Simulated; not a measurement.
# CrB (Fm-3m): notebook, part 2 of 3

## Step 3: Relaxation of cell and atoms, HSE03, collinear spin, ferromagnetic start

File input:

```
crystal:
  lattice:
    - [0.0, 2.07968, 2.07968]
    - [2.07968, 0.0, 2.07968]
    - [2.07968, 2.07968, 0.0]
  atoms:
    - { symbol: Cr, position: [0.5, 0.5, 0.5], spin: 3.0 }
    - { symbol: B, position: [0.0, 0.0, 0.0] }
hamiltonian:
  xc: { exchange: pbe, correlation: pbe, exx: { coeff: 0.25, omega: 0.3 } }
  pseudopotentials: { kind: paw }
magnetization:
  spin_polarized: true
kpoints:
  mp_grid: { grid: [6, 6, 6] }
scf:
  occupations: { method: fermi_dirac, width: 0.05 }
output:
  forces: true
  stress: true
  eigenvalues: true
relax:
  f_tol: 0.01
  max_steps: 40
  cell: { stress_tol: 0.05 }
```

Potentials or basis: built-in PAW.

Log:

```text
GPUs: using 1 of 1 available (devices: 1).
Engine: dft, x86_64-unknown-linux-gnu
Pseudopotentials: kind: paw
Pseudopotential: Cr, paw, valence charge 14, recommended cutoff 420 eV (normal), Cr.paw
Pseudopotential: B, paw, valence charge 3, recommended cutoff 420 eV (normal), B.paw
Functional definition: unnamed
  parameter a_1 = 0.25
  parameter omega_1 = 0.3/angstrom
  exchange = pbe_x + (-a_1)*pbe_x_sr(omega_1) + a_1*exact_x_sr(omega_1)
  correlation = pbe_c
device memory: the entry about to start is reckoned to put 0.6 GiB on a device that reports 38.8 GiB free (of which the cap on the GPU budget leaves the run 18.0 GiB)
GPU FFT provider: cuFFT
GPU libraries: cuBLAS 13.8.2, cuFFT 12.4.0, cuSOLVER 12.3.4
Crystal: 2 atoms, lattice volume = 17.990 Å³
Basis set: ecut = 420 eV, 339 PW (Γ), exchange–correlation on 40×40×40 points (8 copies of the dense FFT grid, shifted against one another)
Bands: 14, of which v1, the nominal top of the filled ones, is band 9 counted from 1 (8 counted from 0)
Symmetry: 48 space group operations
Space group: Fm-3m (ITA 225), of the structure as read, at distance tolerance 2.6e-5 Å
Magnetic group: BNS 225.116 (UNI 1618), of the structure as read, at distance tolerance 2.6e-5 Å
k-points: 16 of 216
Non-local potential: Cr, projectors of the file, l = 0: 3, l = 1: 2, l = 2: 3, l = 3: 1
Non-local potential: B, projectors of the file, l = 0: 2, l = 1: 2, l = 2: 1
PAW form: soft (Blöchl's): semilocal exchange-correlation on the pseudo side does not see the compensation charge
PAW frozen core: Cr, regenerated for the run's functional, and the local potential with it (the file was generated under x = pbe(κ = 0.804, μ = 0.2195149727645171), c = pbe(β = 0.06672455060314922))
PAW frozen core: B, regenerated for the run's functional, and the local potential with it (the file was generated under x = pbe(κ = 0.804, μ = 0.2195149727645171), c = pbe(β = 0.06672455060314922))
PAW one-centre angular grid: Cr, 590 points (default); XC on 64 Gauss nodes
PAW one-centre angular grid: B, 110 points (default); XC on 64 Gauss nodes
Initial density: superposition of atomic densities (chi_scale 0.1, normalization cell)
Starting moments: Σ|m| = 3 μB on 1 of 2 sites
Initial wavefunctions: pseudopotential atomic-orbital guess
GPU buffer pool allocated for 8000 grid points (all kernels)
GPU transforms: local potential and band sums: pruned to the plane-wave sphere, on 20×20×20
Functional: x = pbe(κ = 0.804, μ = 0.2195149727645171), c = pbe(β = 0.06672455060314922), warm-up for x = pbe(κ = 0.804, μ = 0.2195149727645171) + 0.25 (exact − pbe) at short range (hse, ω = 0.3 Å⁻¹), c = pbe(β = 0.06672455060314922)
SCF iter   1: F=—  HF=-3537.950473 eV  |F-HF|=—  |Δ(HF+E_count)|=         —  Δρ=3.58e-1 (↑3.58e-1 ↓1.07e-1)  dr2=2.85e1  dr2_m=5.51e0  M=0.677 μB ∫|m|=0.942 μB  β_m=0.30  ethr=1.00e-1  ⟨swp⟩=4.8  Hψ=1248  notcnv=0
preconditioner: auto → none  [metal: Δε(μ)=0.026 eV  Ē_g=10.635 eV  σ=0.050 eV  W_gap=0.13  n_scr=8 (ndim 8)  ℏωp=26.3 eV  f_vac=0.000  D(μ)=2.10/eV (n_scr^D=26)  sad-step TF]
iter 2 solved again at ethr=9.21e-3 eV; its pass at ethr=1.00e-1 eV (dr2=1.56e0 eV) is discarded
[... 226 lines left out ...]
Magnetization: 1.1641 μB (9.0820 up, 7.9180 down)
Absolute magnetization: 1.6377 μB (∫|ρ↑−ρ↓|, with the PAW one-centre terms)
Spin contamination: 0.0736 ħ² per cell (⟨S²⟩ above its minimum at these occupations)
Per-site moments (μB) at R_I (Å): [(1.2548547057893529, 0.8585589554197253), (-0.18834389865091167, 0.8585589554197253)]
Free energy (F): -3531.912912 eV
Frozen-core exchange: fock
Harris-Foulkes:  -3531.912912 eV  (|F-HF|=9.09e-13)
Internal energy: -3531.898824 eV  (E = F + TS)
E sigma→0 (E₀):  -3531.905868 eV
Entropy (-TS):   -0.014088 eV (-7.044 meV/atom)
Fermi energy:    16.300294 eV
--- Per-component energies (eV) ---
  E_band       = -195.090971
  E_kinetic    = 393.760882
  E_local      = -1388.959220  (includes V_loc(G=0)·N_el)
  E_nonlocal   = 90.597777
  E_hartree    = 603.075466
  E_xc         = -141.002561
  E_vxc        = -175.460300  (∫ρ·V_xc dr)
  E_exx        = -56.858535  (= α·E_x^exact, valence–valence)
  E_paw        = -1248.341392  (= ΣΔE_a)
  E_vpaw       = -207.464400  (= ΣTr[D̂ρ^β])
  E_aug_tail   = 0.000414  (compensation charges beyond the density's cutoff)
  E_ewald      = -1783.968588
  E_core_change = -0.203066  (= ΣΔE_core)
  E_smearing   = -0.014088  (= −TS)
  E_closure    = -0.000000  (closes the sum)
  Σ components = -3531.912912   (vs F -3531.912912, Δ=0.00e0)
--- Forces (eV/Å), atoms counted from 1 ---
  atom   1  Cr    -0.00000000     0.00000000     0.00000000
  atom   2  B     -0.00000000     0.00000000    -0.00000000
  max |Σ_I F_I| component: 4.42e-26 eV/Å
--- Stress (GPa, compression-positive) ---
        0.004007      -0.000000      -0.000000
       -0.000000       0.004007      -0.000000
       -0.000000      -0.000000       0.004007
  P = ⅓ Tr σ = 0.0040 GPa (0.040 kbar)
--- Band table (eV; the first three rows and the last of 32) ---
  k-point 0 ↑: bands = ["-61.2520", "-30.9199", "-30.9199", "-30.9199", "3.3093", "14.0153", "14.0153", "14.0153", "14.9275", "14.9275", "21.5368", "21.5368", "21.5368", "31.7918"]
  k-point 1 ↑: bands = ["-61.2425", "-30.9939", "-30.9302", "-30.9302", "4.0889", "13.2872", "13.7426", "13.7426", "14.7263", "14.7263", "20.7824", "22.8638", "22.8638", "30.8007"]
  k-point 2 ↑: bands = ["-61.2234", "-31.1413", "-30.9512", "-30.9512", "6.1838", "11.4632", "12.5187", "12.5187", "15.6600", "15.6600", "19.3952", "25.0832", "25.0832", "28.5451"]
  k-point 15 ↓: bands = ["-59.3340", "-29.1602", "-29.0676", "-29.0187", "8.1844", "11.8346", "12.8622", "13.9591", "19.0440", "19.9455", "20.0282", "20.5614", "22.2692", "31.8635"]
--- Relaxed structure (3 steps of the walk, 3 accepted, 1 SCFs on fresh bases) ---
  F+E_penalty+E_count = -3531.91291187 eV   max|allowed force component| = 2.531e-26 eV/Å   (the final SCF, on the basis selected at the relaxed cell)
  cell:  # Å, volume = 18.0330 Å³
    - [2.5476860164477946e-34, 2.0813550434417585, 2.0813550434417585]
    - [2.0813550434417585, -1.4012273090462871e-33, 2.0813550434417585]
    - [2.0813550434417585, 2.0813550434417585, 3.821529024671692e-34]
  atoms:
    - { symbol: Cr, position: [0.49999999999999994, 0.49999999999999994, 0.49999999999999994] }
    - { symbol: B, position: [-5.65228472800907e-37, 4.2203725960866246e-37, 6.7827416741364166e-37] }
```

Wall time 1.9 min (1 × NVIDIA H100 80GB HBM3 with 2 threads of AMD EPYC 7R13 (Zen 3), shared host); peak memory 1.6 GiB.

Results:

```yaml
Free_energy: -3531.9129 eV
Relaxed_volume: 9.02 Å³/atom
Relaxed_cell: a = 2.943 Å, b = 2.943 Å, c = 2.943 Å, α = 60.00°, β = 60.00°, γ = 60.00°
Space_group_after_relaxing_to_0.05_Å: Fm-3m (No. 225)
Energy_gained_by_relaxing: 0.0 meV/atom
Ionic_steps: 4
Pressure_after_relaxing: 0.0 GPa
Band_gap_on_the_k_mesh: none (metal or under the smearing width)
Net_moment: 1.16 μB per cell
Absolute_moment: 1.64 μB per cell
Site_moments: Cr +1.25; B -0.19 μB
```

Final structure:
```yaml
crystal:
  lattice:
    - [0.00000, 2.08136, 2.08136]
    - [2.08136, 0.00000, 2.08136]
    - [2.08136, 2.08136, 0.00000]
  atoms:
    - { symbol: Cr, position: [0.50000, 0.50000, 0.50000] }
    - { symbol: B, position: [0.00000, 0.00000, 0.00000] }
```

Levels at points of the mesh, in eV from the Fermi level:
Spin up:
| k point | band 7 | band 8 | band 9 | band 10 | band 11 | band 12 |
| --- | --- | --- | --- | --- | --- | --- |
| (0.00, 0.00, 0.00) | -2.29 | -2.29 | -1.37 | -1.37 | 5.24 | 5.24 |
| (0.00, 0.00, -0.50) | -4.29 | -4.29 | -0.06 | -0.06 | 2.41 | 9.92 |
| (0.00, -0.50, -0.50) | -4.25 | -0.37 | 0.54 | 0.54 | 1.55 | 1.55 |
Spin down:
| k point | band 4 | band 5 | band 6 | band 7 | band 8 | band 9 | band 10 | band 11 | band 12 | band 13 |
| --- | --- | --- | --- | --- | --- | --- | --- | --- | --- | --- |
| (0.00, 0.00, 0.00) | -45.21 | -13.21 | 0.40 | 0.40 | 0.54 | 0.54 | 0.54 | 4.62 | 4.62 | 4.62 |
| (0.00, 0.00, -0.50) | -45.24 | -7.46 | -7.26 | -3.34 | -3.34 | 2.92 | 2.92 | 4.65 | 10.41 | 10.41 |
| (0.00, -0.50, -0.50) | -45.32 | -8.74 | -4.72 | -2.22 | 1.14 | 1.14 | 1.45 | 3.64 | 3.64 | 6.26 |

Caveat: the k mesh is coarse (spacing up to 0.44 Å⁻¹), so the values aren't converged, least of all with exact exchange; the magnetic or orbital state may not be the lowest; the plane-wave basis is chosen anew once the cell has moved, so the energies of steps on either side of that aren't comparable; a cell with one magnetic atom can't hold antiferromagnetic order, which such compounds often take; the PAW data sets come from PBE, with cores solved anew for the run's functional, which leaves a small shift of forces and pressure.

## Step 4: Relaxation of cell and atoms, HSEsol, collinear spin, ferromagnetic start

Changes to input since step 3:

```diff
@@ -9,3 +9,6 @@
 hamiltonian:
-  xc: { exchange: pbe, correlation: pbe, exx: { coeff: 0.25, omega: 0.3 } }
+  xc:
+    exchange: hjs_pbesol
+    correlation: pbesol
+    exx: { coeff: 0.25, omega: 0.207 }
   pseudopotentials: { kind: paw }
@@ -21,2 +24,6 @@
   eigenvalues: true
+  write_density: true
+  write_potential: true
+  elf: true
+  volumetric_format: npy
 relax:
```

It took 1.8 min on 1 × NVIDIA H100 80GB HBM3 with 2 threads of AMD EPYC 7R13 (Zen 3), shared host; peak memory 1.7 GiB.

The run converged. Its results:

- Free energy: -3509.4001 eV
- Relaxed volume: 8.75 Å³/atom
- Relaxed cell: a = 2.915 Å, b = 2.915 Å, c = 2.915 Å, α = 60.00°, β = 60.00°, γ = 60.00°
- Space group after relaxing (to 0.05 Å): Fm-3m (No. 225)
- Energy gained by relaxing: 4.4 meV/atom
- Ionic steps: 5
- Pressure after relaxing: 0.0 GPa
- Band gap on the k mesh: none (metal or under the smearing width)
- Net moment: 1.05 μB per cell
- Absolute moment: 1.46 μB per cell
- Site moments: Cr +1.12; B -0.17 μB

The path:
| step | energy change (eV) | largest force (eV/Å) | volume (Å³) |
| --- | --- | --- | --- |
| 1 | 0.0000 | 0.0000 | 17.99 |
| 2 | -0.0060 | 0.0000 | 17.77 |
| 3 | -0.0095 | 0.0000 | 17.49 |
| 4 | -0.0095 | 0.0000 | 17.51 |
| 5 | -0.0089 | 0.0000 | 17.51 |

Final structure:
```
Cr B
1.0
     0.00000    2.06096    2.06096
     2.06096    0.00000    2.06096
     2.06096    2.06096    0.00000
Cr B
1 1
Direct
  0.50000 0.50000 0.50000
  0.00000 0.00000 0.00000
```

Levels at points of the mesh, in eV from the Fermi level:
Spin up:
| k point | band 7 | band 8 | band 9 | band 10 | band 11 | band 12 |
| --- | --- | --- | --- | --- | --- | --- |
| (0.00, 0.00, 0.00) | -2.54 | -2.54 | -1.64 | -1.64 | 5.30 | 5.30 |
| (0.00, 0.00, -0.50) | -4.71 | -4.71 | -0.06 | -0.06 | 2.65 | 10.24 |
| (0.00, -0.50, -0.50) | -4.59 | -0.52 | 0.71 | 0.71 | 1.51 | 1.51 |
Spin down:
| k point | band 4 | band 5 | band 6 | band 7 | band 8 | band 9 | band 10 | band 11 | band 12 | band 13 |
| --- | --- | --- | --- | --- | --- | --- | --- | --- | --- | --- |
| (0.00, 0.00, 0.00) | -45.57 | -13.69 | 0.08 | 0.08 | 0.08 | 0.18 | 0.18 | 4.73 | 4.73 | 4.73 |
| (0.00, 0.00, -0.50) | -45.61 | -7.81 | -7.69 | -3.81 | -3.81 | 2.74 | 2.74 | 4.59 | 10.74 | 10.74 |
| (0.00, -0.50, -0.50) | -45.70 | -9.16 | -5.06 | -2.79 | 1.13 | 1.13 | 1.31 | 3.46 | 3.46 | 6.47 |

Caveat: the k mesh is coarse (spacing up to 0.44 Å⁻¹), so the values aren't converged, least of all with exact exchange; the magnetic or orbital state may not be the lowest; the plane-wave basis is chosen anew once the cell has moved, so the energies of steps on either side of that aren't comparable; a cell with one magnetic atom can't hold antiferromagnetic order, which such compounds often take; the PAW data sets come from PBE, with cores solved anew for the run's functional, which leaves a small shift of forces and pressure.

(Part 2 of 3 ends here.)
